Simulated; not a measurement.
BiTeI (Janus 2H monolayer) at its r2SCAN geometry, run in a PAW code at 4 levels of theory. The calculation is non-magnetic, and the structure need not be a phase that has been made.

The LDA input:
```yaml
crystal:
  lattice:
    - [4.276705241, 0.0, 0.0]
    - [-2.1383526205, 3.7037353832, 0.0]
    - [0.0, 0.0, 31.3165873624]
  atoms:
    - { symbol: Bi, position: [0.3333333333, 0.6666666667, 0.2918910776] }
    - { symbol: Te, position: [0.6666666667, 0.3333333333, 0.3497120477] }
    - { symbol: I, position: [0.6666666667, 0.3333333333, 0.2205597819] }
  periodic: [true, true, false]
kpoints:
  mp_grid: { grid: [12, 12, 1] }
  band_path:
    path:
      - [0.0, 0.0, 0.0]
      - [0.5, 0.0, 0.0]
      - [0.3333333333, 0.3333333333, 0.0]
      - [0.1, 0.1, 0.0]
    npoints: 1
hamiltonian:
  xc: lda
scf:
  occupations: { method: fixed }
  n_extra_bands: 4
output:
  forces: true
  stress: true
  eigenvalues: true
```

Main results, then, where recorded, the levels near the gap in eV from the Fermi energy (columns number the bands from 0), one row a point of the path (Γ, M, K, K–Γ (0.70)):
```
Crystal: 3 atoms, lattice volume = 496.048 Å³
Symmetry: 6 space group operations
Space group: P3m1 (ITA 156)
```
```
Basis set: ecut = 420 eV, 9663 PW (Γ)
k-points: 19 of 144 (time reversal used)
SCF 1 converged in 9 iterations: F = -26269.339990 eV  dr2 = 6.13e-9
Free energy (F): -26269.339990 eV
Fermi energy:    -6.092900 eV
--- Forces (eV/Å), atoms counted from 1 ---
  atom   1  Bi      0.00000      0.00000    -0.02170
  atom   2  Te      0.00000      0.00000    -0.31127
  atom   3  I       0.00000      0.00000      0.33294
--- 2D stress c σ (N/m, compression-positive) ---
       -1.700357       0.000000       0.000000
        0.000000      -1.700357       0.000000
        0.000000       0.000000       0.000000
  P = ½ c Tr σ = -1.7004 N/m
```
```tsv
band_21	band_22	band_23	band_24	band_25	band_26
-0.702	0.000	0.000	2.067	2.144	2.144
-1.245	-0.570	-0.558	1.701	2.542	2.893
-1.704	-0.730	-0.427	1.569	3.410	3.537
-0.820	-0.226	-0.045	1.933	2.385	2.958
```

With LDA the valence top lies at Γ and the conduction bottom at K, 1.57 eV higher; the smallest vertical gap, at K–Γ (0.70 of the way from K), is 1.98 eV.

**Question.** Another run on the same cell gave
```
Basis set: ecut = 420 eV, 9663 PW (Γ)
k-points: 19 of 144 (time reversal used)
SCF 1 converged in 10 iterations: F = -26937.655538 eV  dr2 = 1.26e-8
Free energy (F): -26937.655538 eV
Fermi energy:    -5.508081 eV
--- Forces (eV/Å), atoms counted from 1 ---
  atom   1  Bi      0.00000      0.00000    -0.14468
  atom   2  Te      0.00000      0.00000      0.26556
  atom   3  I       0.00000      0.00000    -0.12089
--- 2D stress c σ (N/m, compression-positive) ---
        0.641826       0.000000       0.000000
        0.000000       0.641826       0.000000
        0.000000       0.000000       0.000000
  P = ½ c Tr σ = 0.6418 N/m
```
```tsv
band_42	band_43	band_44	band_45	band_46	band_47	band_48	band_49	band_50	band_51	band_52	band_53
-0.701	-0.701	-0.499	-0.499	0.000	0.000	0.617	0.617	2.397	2.397	2.532	2.532
-1.584	-1.584	-0.906	-0.906	-0.773	-0.773	1.237	1.237	2.147	2.147	2.961	2.961
-2.212	-1.783	-1.530	-0.779	-0.779	-0.603	1.010	1.505	2.305	3.353	3.451	3.809
-1.268	-1.069	-0.779	-0.464	-0.304	-0.130	0.879	1.379	2.294	2.432	2.974	3.129
```
Which level of theory and mesh gave it?

**Answer.** It is PBE+SOC, on 12×12×1; the blocks that differ from the first input, but for the band path:
```yaml
hamiltonian:
  xc: pbe
scf:
  occupations: { method: fixed }
  n_extra_bands: 8
magnetization:
  noncollinear: true
  spin_orbit: true
```
The PBE+SOC gap is direct at Γ: 0.62 eV. With the atoms held, the mean in-plane stress is +0.64 N/m (compression positive).

r2SCAN. Against the first input these blocks differ (the band path and keys that only write files left aside):
```yaml
hamiltonian:
  xc: r2scan
```

```
Basis set: ecut = 500 eV, 12625 PW (Γ)
k-points: 19 of 144 (time reversal used)
SCF 1 converged in 8 iterations: F = -26934.733682 eV  dr2 = 2.39e-8
Free energy (F): -26934.733682 eV
Fermi energy:    -6.183076 eV
--- Forces (eV/Å), atoms counted from 1 ---
  atom   1  Bi      0.00000      0.00000    -0.00311
  atom   2  Te      0.00000      0.00000      0.00173
  atom   3  I       0.00000      0.00000      0.00142
--- 2D stress c σ (N/m, compression-positive) ---
       -0.035471       0.000000       0.000000
        0.000000      -0.035471       0.000000
        0.000000       0.000000       0.000000
  P = ½ c Tr σ = -0.0355 N/m
```
```tsv
band_21	band_22	band_23	band_24	band_25	band_26
-0.608	-0.005	-0.005	2.404	2.404	2.610
-1.187	-0.583	-0.575	2.055	2.947	3.208
-1.716	-0.659	-0.445	1.872	3.805	3.993
-0.808	-0.231	0.016	2.280	2.673	3.408
```

The r2SCAN gap is indirect, 1.86 eV (K–Γ (0.70 of the way from K) to K), below the direct gap of 2.26 eV at K–Γ (0.75 of the way from K). The mean stress is close to zero (-0.04 N/m).

**Question.** In the first input these blocks are replaced (the band path and keys that only write files left aside):
```yaml
kpoints:
  mp_grid: { grid: [6, 6, 1] }
hamiltonian:
  xc: r2scanh
```
What comes out?

**Answer.**
```
Basis set: ecut = 500 eV, 12625 PW (Γ)
k-points: 7 of 36 (time reversal used)
SCF 1 stopped early in 5 iterations: F = -26934.732651 eV  dr2 = 8.92e-5
Exchange kernel: α = 0.1000, full range, Wigner–Seitz truncation, v(0) = 23341.5282 eV·Å³, q-mesh 6×6×1
SCF 2 converged in 7 iterations: F = -26933.718362 eV  dr2 = 6.50e-8
hybrid outer 1: dexx = +5.132e-4 eV, tail = 1.06e-6 eV
SCF 3 converged in 4 iterations: F = -26933.718352 eV  dr2 = 6.20e-10
hybrid outer 2: dexx = +7.663e-9 eV, tail = 1.36e-9 eV, Δε = 5.28e-4 eV, ΔF = 1.74e-3 eV/Å
Free energy (F): -26933.718352 eV
Fermi energy:    -6.498072 eV
--- Forces (eV/Å), atoms counted from 1 ---
  atom   1  Bi      0.00000      0.00000      0.04852
  atom   2  Te      0.00000      0.00000    -0.10114
  atom   3  I       0.00000      0.00000      0.05265
--- 2D stress c σ (N/m, compression-positive) ---
       -0.248485       0.000000       0.000000
        0.000000      -0.248485       0.000000
        0.000000       0.000000       0.000000
  P = ½ c Tr σ = -0.2485 N/m
```
```tsv
band_21	band_22	band_23	band_24	band_25	band_26
-0.596	0.000	0.000	2.863	2.863	3.067
-1.219	-0.609	-0.598	2.501	3.423	3.713
-1.791	-0.665	-0.466	2.324	4.320	4.525
-0.839	-0.239	0.054	2.728	3.150	3.904
```
With r2SCANh the valence top lies at K–Γ (0.70 of the way from K) and the conduction bottom at K, 2.27 eV higher; the smallest vertical gap, at K–Γ (0.70 of the way from K), is 2.67 eV. The mean stress, -0.2 N/m, is small, and the program warns that its thresholds are loose for a hybrid's stress.

Small level splittings and stresses of the hybrids carry the error of their coarser meshes.

Totals of different functionals, or with and without spin-orbit coupling, can't be compared.

Only the levels marked +SOC include spin-orbit coupling.

The meshes of the hybrids are coarse, so their gaps aren't converged to the digits shown.

Cost: 7 timed runs behind this (inputs of 3 atoms) needed 6.8 s to 7.4 min of wall time each (median 28 s), on 4 threads of Intel Xeon Platinum 8488C (Sapphire Rapids). Among them: LDA single point, 6.8 s; PBE band structure, 8.9 s; r2SCAN single point, 14 s; r2SCAN relaxation, 28 s; PBE relaxation, 45 s; r2SCANh single point, 7.4 min. Launch command: `dft run input.yaml --threads 4 --pin off --max-ram 5529MiB --backend cpu --events-out ev --progress --plain --runs-dir out`. This isn't a like-for-like benchmark. The hosts were shared, and the program was a development build.
